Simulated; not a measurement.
This guess for TiMoSe3 is about to be relaxed.

```yaml
crystal:
  lattice:
    - [5.81196, 0.00000, 0.00000]
    - [-2.90598, 5.03330, 0.00000]
    - [0.00000, 0.00000, 4.67897]
  atoms:
    - { symbol: Ti, position: [0.66667, 0.33333, 0.00000] }
    - { symbol: Mo, position: [0.00000, 0.00000, 0.50000] }
    - { symbol: Se, position: [0.88127, 0.11873, 0.00000] }
    - { symbol: Se, position: [0.88127, 0.76255, 0.00000] }
    - { symbol: Se, position: [0.23745, 0.11873, 0.00000] }
```

Level of theory: DFT PBE, scalar-relativistic, plane waves, PAW. Cutoff 420 eV, Gaussian smearing, Γ-centred meshes. Cell and atoms relax first on a coarse mesh, the cell is then made exact in the group found at 0.06 to 0.08 Å, and last on a converged mesh; the steps can't lower the symmetry of their start. Collinear spin, starting moments Ti 1.0; Mo 1.0 μB.

A guess keeps its type if space group and coordination stay and the shape of the cell changes little (axis ratios within about 15 %, angles within 6°); the volume may change.

Q: Does this structure survive the relaxation?

A: It doesn't keep its type. The symmetry stays P-6m2 (No. 187). The volume per atom grows by 17.5 %, from 27.4 to 32.2 Å³. The shortest distance goes from 2.07 Å (Se–Se) to 2.43 Å (Ti–Se). The ratio c/a of the conventional cell changes by a factor of 0.52. Counting neighbours within 15 % of an atom's shortest distance, the start has Mo 6, Se 3, Ti 3 and the end Mo 6, Se 3, Ti 3. In detail, at the end Ti has 3 Se at 2.43 Å; Mo has 6 Se at 2.54 Å and 2 Mo at 3.20 Å; Se is surrounded by 1 Ti at 2.43 Å and 2 Mo at 2.54 Å.

```
CELL_PARAMETERS angstrom
7.61670 0.00000 0.00000
-3.80835 6.59626 0.00000
0.00000 0.00000 3.20102
ATOMIC_POSITIONS crystal
Ti 0.66667 0.33333 0.00000
Mo 0.00000 0.00000 0.50000
Se 0.85062 0.14938 0.00000
Se 0.85062 0.70125 0.00000
Se 0.29875 0.14938 0.00000
```

The zero of energy is the elements' standard structures at the same level; no fitted shifts are applied.

Q: At what energy does it end?

A: −0.17 eV/atom.

The last run used collinear spin, a 6×6×10 mesh (in the run's order of axes) for its 5-atom cell and Gaussian smearing of 0.10 eV. The reference form of Se is held partly by dispersion forces, which this level lacks. Another magnetic order may lie lower. A structure relaxed within its symmetry needn't be a true minimum. Another cell of the same search, in P-1, lies 0.54 eV/atom lower, so this cell isn't the stable form at this level.

Run times: 3 of the runs behind this (PBE cell relaxation; inputs of 5 to 10 atoms) took 2.3 to 13 min of wall time each, on 1 to 4 threads of Intel Xeon at 2.7 GHz. Launch command of the longest: `dft run input.yaml --threads 1 --pin off --max-ram 2560MiB --backend cpu --events-out ev --progress --plain --runs-dir out`. The hosts were shared with other jobs. The program was a development build.
